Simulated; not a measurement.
# Sc₂Cu₂Ge₄O₁₃: Contact hyperfine fields

Cell: a Materials Project structure (computed, not necessarily an observed phase), its atoms then relaxed with PBE in this cell.

```yaml
crystal:
  lattice:
    - [4.98142, 0.00000, 0.00000]
    - [0.00000, 8.87220, 0.00000]
    - [-1.31404, 0.00000, 12.36997]
  atoms:
    - { symbol: Sc, position: [0.95403, 0.06212, 0.62691] }
    - { symbol: Sc, position: [0.04597, 0.56212, 0.37309] }
    - { symbol: Sc, position: [0.04597, 0.93788, 0.37309] }
    - { symbol: Sc, position: [0.95403, 0.43788, 0.62691] }
    - { symbol: Cu, position: [0.95291, 0.99785, 0.87687] }
    - { symbol: Cu, position: [0.04709, 0.49785, 0.12313] }
    - { symbol: Cu, position: [0.04709, 0.00215, 0.12313] }
    - { symbol: Cu, position: [0.95291, 0.50215, 0.87687] }
    - { symbol: Ge, position: [0.60214, 0.75000, 0.51503] }
    - { symbol: Ge, position: [0.39786, 0.25000, 0.48497] }
    - { symbol: Ge, position: [0.38881, 0.75000, 0.99295] }
    - { symbol: Ge, position: [0.61119, 0.25000, 0.00705] }
    - { symbol: Ge, position: [0.32293, 0.75000, 0.75112] }
    - { symbol: Ge, position: [0.67707, 0.25000, 0.24888] }
    - { symbol: Ge, position: [0.49017, 0.75000, 0.23338] }
    - { symbol: Ge, position: [0.50983, 0.25000, 0.76662] }
    - { symbol: O, position: [0.80422, 0.41708, 0.00431] }
    - { symbol: O, position: [0.19578, 0.91708, 0.99569] }
    - { symbol: O, position: [0.19578, 0.58292, 0.99569] }
    - { symbol: O, position: [0.80422, 0.08292, 0.00431] }
    - { symbol: O, position: [0.28962, 0.75000, 0.43294] }
    - { symbol: O, position: [0.71038, 0.25000, 0.56706] }
    - { symbol: O, position: [0.87720, 0.41569, 0.25275] }
    - { symbol: O, position: [0.12280, 0.91569, 0.74725] }
    - { symbol: O, position: [0.12280, 0.58431, 0.74725] }
    - { symbol: O, position: [0.87720, 0.08431, 0.25275] }
    - { symbol: O, position: [0.20652, 0.41717, 0.49454] }
    - { symbol: O, position: [0.79348, 0.91717, 0.50546] }
    - { symbol: O, position: [0.79348, 0.58283, 0.50546] }
    - { symbol: O, position: [0.20652, 0.08283, 0.49454] }
    - { symbol: O, position: [0.55173, 0.75000, 0.87271] }
    - { symbol: O, position: [0.44827, 0.25000, 0.12729] }
    - { symbol: O, position: [0.21125, 0.25000, 0.67604] }
    - { symbol: O, position: [0.78875, 0.75000, 0.32396] }
    - { symbol: O, position: [0.45223, 0.25000, 0.34664] }
    - { symbol: O, position: [0.54777, 0.75000, 0.65336] }
    - { symbol: O, position: [0.36623, 0.25000, 0.89320] }
    - { symbol: O, position: [0.63377, 0.75000, 0.10680] }
    - { symbol: O, position: [0.71479, 0.08723, 0.75805] }
    - { symbol: O, position: [0.28521, 0.58723, 0.24195] }
    - { symbol: O, position: [0.28521, 0.91277, 0.24195] }
    - { symbol: O, position: [0.71479, 0.41277, 0.75805] }
```

Atoms are numbered from 1 in the order listed; like atoms form one site, named after its first atom.

All values are calculated (DFT, PBE, plane waves and PAW, scalar-relativistic, collinear spin, 420 eV cutoff, Γ-centred 5×3×2 k-points, Fermi–Dirac smearing 0.02 eV), not measured. Start moments as typed (μB): 0 0 0 0 -1 1 1 -1 0 0 0 0 0 0 0 0 0 0 0 0 0 0 0 0 0 0 0 0 0 0 0 0 0 0 0 0 0 0 0 0 0 0 by atom.

B_c = (2μ₀/3)μB(ρ↑ − ρ↓), with the spin density averaged over the Thomson radius around the nucleus, 7.77 T per e/Å³, positive along the up direction of the run. The valence column is what the valence and semicore waves of the PAW files give as listed; the rest comes from solving these waves and the inner shells again in each spin's potential.

Task: Give the site moments and the Fermi-contact fields.

Result: The cell's net moment is 0.00 μB. One atom of each set is listed; on Sc, Cu, Ge11, Ge13, Ge15, O17, O23, O31, O33, O35, O37 and O39 some atoms of the set carry the same values with the opposite sign.

| site | atom | m (μB) | B_c (T) | valence column (T) | rest (T) |
| --- | --- | --- | --- | --- | --- |
| Sc | 1 | 0.00 | 0.1 | 0.1 | 0.0 |
| Cu | 5 | -0.59 | 10.6 | -4.5 | 15.1 |
| Ge9 | 9 | 0.00 | 0.0 | 0.0 | 0.0 |
| Ge11 | 11 | 0.00 | 0.5 | 0.5 | 0.0 |
| Ge13 | 13 | 0.00 | -1.9 | -1.9 | 0.0 |
| Ge15 | 15 | 0.00 | 2.5 | 2.5 | 0.0 |
| O17 | 17 | -0.01 | -0.7 | -0.8 | 0.1 |
| O21 | 21 | 0.01 | 0.0 | 0.1 | -0.1 |
| O23 | 23 | 0.06 | 4.0 | 4.6 | -0.6 |
| O27 | 27 | 0.00 | 0.0 | 0.0 | 0.0 |
| O31 | 31 | 0.02 | 0.5 | 0.7 | -0.2 |
| O33 | 33 | -0.01 | -0.2 | -0.3 | 0.1 |
| O35 | 35 | 0.01 | 0.3 | 0.4 | -0.1 |
| O37 | 37 | 0.02 | 0.4 | 0.6 | -0.2 |
| O39 | 39 | -0.06 | -3.7 | -4.3 | 0.7 |

The largest force is 0.3 eV/Å, so the atoms aren't at the calculated equilibrium and relaxing them would move these values. The magnetic order is the one that the run reached from its start moments, not necessarily the measured one. Semilocal functionals underestimate core polarisation, so for a given moment the contact field on a magnetic ion comes out too small, by up to a factor of two. Orbital and dipolar fields are left out; they are small for half-filled shells and for d³ or d⁸ ions in regular octahedra, but can rival the contact field on other open-shell ions. The positions come from a relaxation that may have had another order of the moments. Fields under about 2 T can be off by more than a tenth. The zeros on Ge9 and O27 can come from up and down neighbours that cancel in this order.

Run time: a run of the calculation behind this (42 atoms in its input) took 3.1 min on 4 threads of Intel Xeon Platinum 8488C (Sapphire Rapids), with a peak memory of 4.1 GiB. The command was `dft run input.yaml --threads 4 --pin off --max-ram 10240MiB --backend cpu --events-out ev --progress --plain --runs-dir out`. The host was shared with other jobs. The program was a development build.
